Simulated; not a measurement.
**Trial structures of Li2O: starts and ends**

All numbers below come from DFT PBE, scalar-relativistic, plane waves, PAW. Settings: cutoff 420 eV, Γ-centred meshes spaced at most about 0.3 Å⁻¹ (2π included), Gaussian smearing. No spin polarisation in the final relaxations.

Each guess was relaxed in cell and atoms at zero pressure, within the symmetry of its start. Temperature and zero-point effects are left out. Coordination counts O atoms around Li (those within 1.25 times the shortest such distance or 1.15 times the sum of covalent radii).

| guess | made from | start group | V start (Å³/atom) | end group | V end (Å³/atom) | coordination at the end | gap on mesh (eV) | E over the lowest end (meV/atom) |
| --- | --- | --- | --- | --- | --- | --- | --- | --- |
| 1 | 4-connected net, bridging atoms on its edges, bridges bent | R32 | 25.4 | R32 | 24.7 | Li 2 | 2.56 | 38 |
| 2 | 4-connected net, bridging atoms on its edges, bridges bent | I4_1 | 22.7 | Fd-3m (anti-beta-cristobalite) | 23.3 | Li 2 | 2.69 | 0 |
| 3 | 4-connected net, bridging atoms on its edges, bridges bent | P-4n2 | 22.3 | P-4n2 | 21.1 | Li 2 | 2.47 | 39 |
| 4 | 4-connected net, bridging atoms on its edges, bridges bent | C2/m | 19.0 | ? | ? | ? | ? | ? |

Guess 4 as it starts:

Space group C2/m (No. 12). a = 11.412 Å, b = 6.498 Å, c = 6.153 Å, α = 90.00°, β = 90.00°, γ = 90.00°
```json
{"atom": "Li", "site": "4f", "symmetry": "-1", "x": "0.7500", "y": "0.7500", "z": "0.5000"}
{"atom": "Li", "site": "4i", "symmetry": "m", "x": "0.8682", "y": "0.5000", "z": "0.2204"}
{"atom": "Li", "site": "4i", "symmetry": "m", "x": "0.6427", "y": "0.5000", "z": "0.2242"}
{"atom": "Li", "site": "4g", "symmetry": "2", "x": "0.0000", "y": "0.7333", "z": "0.0000"}
{"atom": "O", "site": "4i", "symmetry": "m", "x": "0.7500", "y": "0.5000", "z": "0.3554"}
{"atom": "O", "site": "2b", "symmetry": "2/m", "x": "0.0000", "y": "0.5000", "z": "0.0000"}
{"atom": "O", "site": "2a", "symmetry": "2/m", "x": "0.0000", "y": "0.0000", "z": "0.0000"}
```

Task: Fill in the missing row: what does this guess relax into, and where does it rank?

Result: It ends in space group Cmme (No. 67), with a = 6.904 Å, b = 11.568 Å, c = 5.721 Å, 19.0 Å³/atom and a gap of 2.44 eV; its coordination is Li 2. It lies 93 meV/atom over the lowest end, above guess 3 and so the highest of the set. Counting O atoms around Li, this end and the lowest (guess 2) both have Li 2.

```yaml
crystal:
  lattice:
    - [3.45193, -5.78420, 0.00000]
    - [3.45193, 5.78420, 0.00000]
    - [0.00000, 0.00000, 5.72129]
  atoms:
    - { symbol: Li, position: [0.00000, 0.50000, 0.50000] }
    - { symbol: Li, position: [0.50000, 0.00000, 0.50000] }
    - { symbol: Li, position: [0.12373, 0.87627, 0.19705] }
    - { symbol: Li, position: [0.37627, 0.62373, 0.19705] }
    - { symbol: Li, position: [0.87627, 0.12373, 0.80295] }
    - { symbol: Li, position: [0.62373, 0.37627, 0.80295] }
    - { symbol: Li, position: [0.75000, 0.75000, 0.00000] }
    - { symbol: Li, position: [0.25000, 0.25000, 0.00000] }
    - { symbol: O, position: [0.25000, 0.75000, 0.37488] }
    - { symbol: O, position: [0.75000, 0.25000, 0.62512] }
    - { symbol: O, position: [0.00000, 0.00000, 0.00000] }
    - { symbol: O, position: [0.50000, 0.50000, 0.00000] }
```

The zero of energy is the elements' standard structures at the same level (O₂ as a molecule); no fitted shifts are applied.

Task: Is the lowest end bound against the elements?

Result: Yes: its formation energy is −1.602 eV/atom. A negative formation energy is needed for stability but isn't enough: competing phases decide.

Kohn–Sham gaps at this level usually fall short of measured ones. Cells relaxed within their symmetry can be saddle points. The part of the Crystallography Open Database at hand lists Li2O in space groups No. 166, 225; no cell shown has one of them. Some candidate types were left out of the draw beforehand, so a known form may be missing.

Run times: 4 of the runs behind this (PBE cell relaxation; inputs of 6 to 24 atoms) needed 7.2 s to 5 min of wall time each, on one thread of Arm Neoverse V1. Launch command: `dft run input.yaml --threads 1 --pin off --max-ram 2560MiB --backend cpu --events-out ev --progress --plain --runs-dir out`. The hosts were shared, so the times are rough. The program was a development build.
